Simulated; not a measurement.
Method: DFT PBE, scalar-relativistic, plane waves, PAW. All cells share a 420 eV cutoff and Γ-centred k meshes spaced at most about 0.3 Å⁻¹ (about 0.25 or finer for metals, 2π included). No spin polarisation.

All energies are static (0 K, no zero-point motion).

Compare these two cells of Mg2Ge3N, each relaxed at this level.

A.

```cif
data_structure
_symmetry_space_group_name_H-M 'R-3m:H'
_symmetry_Int_Tables_number 166
_cell_length_a 5.7439
_cell_length_b 5.7439
_cell_length_c 10.8198
_cell_angle_alpha 90.000
_cell_angle_beta 90.000
_cell_angle_gamma 120.000
_cell_volume 309.14
loop_
_atom_site_label
_atom_site_type_symbol
_atom_site_symmetry_multiplicity
_atom_site_Wyckoff_symbol
_atom_site_fract_x
_atom_site_fract_y
_atom_site_fract_z
_atom_site_occupancy
Mg1 Mg 6 c 0.33333 0.66667 0.29410 1
Ge1 Ge 9 d 0.83333 0.16667 0.16667 1
N1 N 3 a 0.00000 0.00000 0.00000 1
```

B.

```cif
data_structure
_symmetry_space_group_name_H-M 'P6/mmm'
_symmetry_Int_Tables_number 191
_cell_length_a 4.7788
_cell_length_b 4.7788
_cell_length_c 5.4058
_cell_angle_alpha 90.000
_cell_angle_beta 90.000
_cell_angle_gamma 120.000
_cell_volume 106.91
loop_
_atom_site_label
_atom_site_type_symbol
_atom_site_symmetry_multiplicity
_atom_site_Wyckoff_symbol
_atom_site_fract_x
_atom_site_fract_y
_atom_site_fract_z
_atom_site_occupancy
Mg1 Mg 2 c 0.33333 0.66667 0.00000 1
Ge1 Ge 2 d 0.33333 0.66667 0.50000 1
Ge2 Ge 1 a 0.00000 0.00000 0.00000 1
N1 N 1 b 0.00000 0.00000 0.50000 1
```

Problem. Which is lower in energy, and by how much?

Solution. A is lower, by 0.32 eV/atom. A has space group R-3m (No. 166), 17.2 Å³/atom and no gap on its mesh; B has space group P6/mmm (No. 191), 17.8 Å³/atom and no gap. Counting Ge or N atoms around Mg (for each partner element, those within 1.25 times its shortest distance or 1.15 times the sum of covalent radii, where it is the nearest in units of that sum or under 1.3; a plus sign parts groups by distance over the sum of covalent radii), A has Mg 3+6 and B has Mg 5. The denser one is the lower, and pressure would at first widen the difference. Even the lower one lies +0.43 eV/atom against the reference forms of the elements (uncorrected), so neither is stable at this level. Both come from invented guesses. The lowest form computed isn't among them: it has space group P-3m1 (No. 164), 17.1 Å³/atom and lies 168 meV/atom below the best shown.

Cells relaxed within their symmetry can be saddle points. Some types were kept out of the candidates beforehand, so the set may lack a known form.
